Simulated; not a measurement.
**Notes on BaIrF4**

```
CELL_PARAMETERS angstrom
4.22264 0.00000 0.00000
2.11132 -7.35671 0.00000
0.00000 0.00000 -5.89654
ATOMIC_POSITIONS crystal
Ba 0.14581 0.70838 0.24417
Ba 0.85419 0.29162 0.74417
Ir 0.41216 0.17568 0.28050
Ir 0.58784 0.82432 0.78050
F 0.30200 0.39600 0.48260
F 0.69800 0.60400 0.98260
F 0.33290 0.33420 0.01070
F 0.66710 0.66580 0.51070
F 0.52430 0.95140 0.09390
F 0.47570 0.04860 0.59390
F 0.92020 0.15960 0.28530
F 0.07980 0.84040 0.78530
```

Single point with PBE, collinear spin. Cutoff 420 eV, PAW datasets, 5×5×3 Γ-centred k mesh, fermi-dirac filling (width 0.0169 eV).

Magnetic state (reached from a saved solution, and it need not be the lowest): Ir3 up, Ir4 up.

(1) Give the spin moments.

(2) Give the Bader charges.

(3) Metal or insulator?

(4) Which atom feels the largest force, and which way?

(5) Is it stable against the elements?

Origin: a known structure type with other elements, at an estimated volume, so it need not be a known compound. Caveats: the k mesh is coarse if the cell is a metal; atoms or cell far from equilibrium.

Cost: 100 s on 2 threads of Intel(R) Xeon(R) 6975P-C (Granite Rapids), on a shared host, peak memory 1.3 GiB (start from a saved density). The time holds forces, stress, Bader, DOS, bands, ELF.

Results:

(1) Ir3 +0.48, Ir4 +0.48 μB of spin moment in Bader basins; net size 1.20 μB a cell.

(2) Bader charges in e: Ba +1.70, Ir +1.19, F -0.75 to -0.69. In the mean Ba gives up most and F takes most.

(3) It is a metal, with about 3.4 states/eV a cell as the mean within 0.25 eV of the Fermi level, mostly Ir d (72 %) and F p (15 %).

(4) The largest is on F7 (and as large on other atoms): 2.41 eV/Å, components (0.00, -1.27, 2.04). It makes 176° with the line to a nearest neighbour, Ir3 at 1.97 Å, pointing away from it.

(5) -2.03 eV an atom against the elements' usual phases (free molecules for gases, crystals otherwise, with no correction for O₂ or N₂), so it is bound against them; other compounds may still compete. Relaxing would lower it.
